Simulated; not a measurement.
**Kick test of a cell of Ca3SnO**

The cell was reached from a generator's guess, though it ends in a space group that the Crystallography Open Database lists for this formula.

These are results of DFT PBE, scalar-relativistic, plane waves, PAW, not measurements. Plane waves to 420 eV, a k mesh through Γ of 8×8×8 on the computed 5-atom cell and Gaussian smearing (0.10 eV); no spin polarisation.

The cell below (5 atoms, space group Pm-3m (No. 221)) is relaxed within its symmetry.

```
Ca Sn O
1.0
     4.84477    0.00000    0.00000
     0.00000    4.84477    0.00000
     0.00000    0.00000    4.84477
Ca Sn O
3 1 1
Direct
  0.00000 0.50000 0.50000
  0.50000 0.50000 0.00000
  0.50000 0.00000 0.50000
  0.00000 0.00000 0.00000
  0.50000 0.50000 0.50000
```

For the test a repeat of it with 10 atoms (edges 4.84, 4.84, 9.69 Å) was strained at random (σ = 1.5 % a component), the atoms were moved at random (σ = 0.15 Å), and all was relaxed again on a coarse 4×4×2 mesh (in the run’s order of axes) with 0.20 eV smearing, with no symmetry imposed.

Question: Is the structure stable against such a distortion?

Answer: It returns, within 1 meV/atom of the unmoved cell on that mesh and with the same symmetry when read at 0.1 Å. No instability shows in this cell; modes of other wave vectors, which need another repeat, aren't tested.

Wall-clock times, where recorded: PBE single point (10 atoms), 9.1 s; PBE cell relaxation (2 runs, 5 to 10 atoms), 22 s to 2.2 min each. They ran on one thread of Arm Neoverse V2. Launch command: `dft run input.yaml --threads 1 --pin off --max-ram 2560MiB --backend cpu --events-out ev --progress --plain --runs-dir out`. This isn't a like-for-like benchmark. The hosts were shared, so the times are rough. The program was a development build.
